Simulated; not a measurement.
All numbers below come from DFT PBE, scalar-relativistic, plane waves, PAW. All cells share a 420 eV cutoff and Γ-centred k meshes spaced at most about 0.3 Å⁻¹ (about 0.25 or finer for metals, 2π included). No spin polarisation in the final relaxations.

All energies are static (0 K, no zero-point motion). All come from trial cells, and lower structures may exist.

Question: Order these relaxed structures of Ge₂Sb by energy, lowest first, with the energy over the lowest of them.
A.

```
Ge Sb
1.0
     4.03241    0.00000    0.00000
    -2.01621    3.49217    0.00000
     0.00000    0.00000    4.90998
Ge Sb
2 1
Direct
  0.66667 0.33333 0.64504
  0.33333 0.66667 0.35496
  0.00000 0.00000 0.00000
```

B.

```
Ge Sb
1.0
     3.17121   -2.78469    0.00000
     3.17121    2.78469    0.00000
     0.00000    0.00000    8.45629
Ge Sb
4 2
Direct
  0.94565 0.63027 0.75000
  0.05435 0.36973 0.25000
  0.36973 0.05435 0.75000
  0.63027 0.94565 0.25000
  0.50000 0.50000 0.00000
  0.50000 0.50000 0.50000
```

C.

```
Ge Sb
1.0
     3.95414    0.00000    0.00000
     0.00000    3.95414    0.00000
     0.00000    0.00000    4.71931
Ge Sb
2 1
Direct
  0.00000 0.50000 0.50000
  0.50000 0.00000 0.50000
  0.00000 0.00000 0.00000
```

D.

```
Ge Sb
1.0
     3.08085    0.00000    0.00000
    -1.54042    2.66809    0.00000
     0.00000    0.00000    8.46399
Ge Sb
2 1
Direct
  0.00000 0.00000 0.65813
  0.00000 0.00000 0.34187
  0.00000 0.00000 0.00000
```

Answer: A (0 meV/atom), B (99 meV/atom), C (115 meV/atom), D (127 meV/atom). Forms: A P-3m1; B Cmcm; C P4/mmm; D P6/mmm. Counting all near atoms (for each partner element, those within 1.25 times its shortest distance or 1.15 times the sum of covalent radii, where it is the nearest in units of that sum or under 1.3; a plus sign parts groups by distance over the sum of covalent radii; the shortest distance is added where it exceeds 1.18 times the sum of covalent radii): A has Ge 6, Sb 6; B has Ge 7, Sb 8; C has Ge 8, Sb 8 from 3.1 Å; D has Ge 2+6, Sb 8. Even the lowest lies +0.18 eV/atom against the elements.

For metals, differences of a few meV/atom aren't resolved. These runs have no spin–orbit coupling, which can matter for Sb. Cells relaxed within their symmetry can be saddle points. The Cmcm cell of Ge2Sb came from shaking the P4/mmm one. Some candidate types were left out of the draw beforehand, so a known form may be missing.

Timing: 4 of the runs behind this (PBE cell relaxation; inputs of 3 to 6 atoms) needed 44 s to 9.2 min of wall time each, on one thread of Intel Xeon Platinum 8488C (Sapphire Rapids). Launch command: `dft run input.yaml --threads 1 --pin off --max-ram 2560MiB --backend cpu --events-out ev --progress --plain --runs-dir out`. The hosts were shared, so the times are rough. The program was a development build.
